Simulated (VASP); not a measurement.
Wanted: the native input for a VASP 6.6.1 run.

```yaml
Task: single point
Functional: RPBE
Dispersion: D3(BJ)
Potentials_or_basis: VASP PAW PBE potentials, release 64 (C, Cl, H)
Cutoff: 400 eV
k_mesh: 1 × 1 × 1
Occupations: gaussian, width 0.01 eV
Spin: no spin polarisation
Further_INCAR_settings: ALGO = Fast; EDIFF = 1e-07; NBANDS = 20; ISYM = 0
```

The structure of C3ClH3 lies in POSCAR:

```
H3C3Cl                                  
1.0
   14.5438257926      0.0000000000      0.0000000000
    0.0000000000     15.0438257926      0.0000000000
    0.0000000000      0.0000000000     15.5438257926
  C               Cl              H             
     3     1     3
Selective dynamics
Direct
     0.5747489788000024    0.4197757299000031    0.5307713942999968   F   F   F
     0.5194940365829439    0.4759317160596336    0.5099616349806922   T   T   T
     0.4530978380196203    0.5425098189856398    0.4852682466343077   T   T   T
     0.5070640420755060    0.6450796838036741    0.4511122269732024   T   T   T
     0.6242294279020585    0.3705885341518627    0.5490070062565697   T   T   T
     0.4077176075263048    0.5598839423940642    0.5391682950567935   T   T   T
     0.4107684839035208    0.5199255523886261    0.4310079962448125   T   T   T
```

The input as run:

INCAR

```
ALGO = Fast
EDIFF = 1E-7
ENCUT = 400
GGA = RP
ISIF = 2
ISMEAR = 0
ISYM = 0
IVDW = 12
LASPH = True
LCHARG = False
LREAL = False
LWAVE = False
NBANDS = 20
NELM = 80
PREC = Accurate
SIGMA = 0.01
```

KPOINTS

```
k-points
0
Gamma
  1 1 1
```

Potentials or basis: VASP PAW PBE potentials, release 64 (C, Cl, H).

Run with:

```console
$ cat potpaw_PBE.64/C/POTCAR potpaw_PBE.64/Cl/POTCAR potpaw_PBE.64/H/POTCAR > POTCAR
$ mpirun -np 4 vasp_gam > vasp.out
```

It gave:

```json
{
 "Largest force": "0.291 eV/Å",
 "Gap between the frontier levels": "5.24 eV",
 "Dispersion energy per atom": "-0.103 eV"
}
```

Caveat: the standard files for N, O and F lose accuracy on very short bonds; the PAW data sets were made with another functional, which shifts forces and pressure a little.

Wall time 50 s on 4 MPI ranks on Intel(R) Xeon(R) 6975P-C (Granite Rapids), with other jobs on the host, peak memory 0.65 GiB a rank.
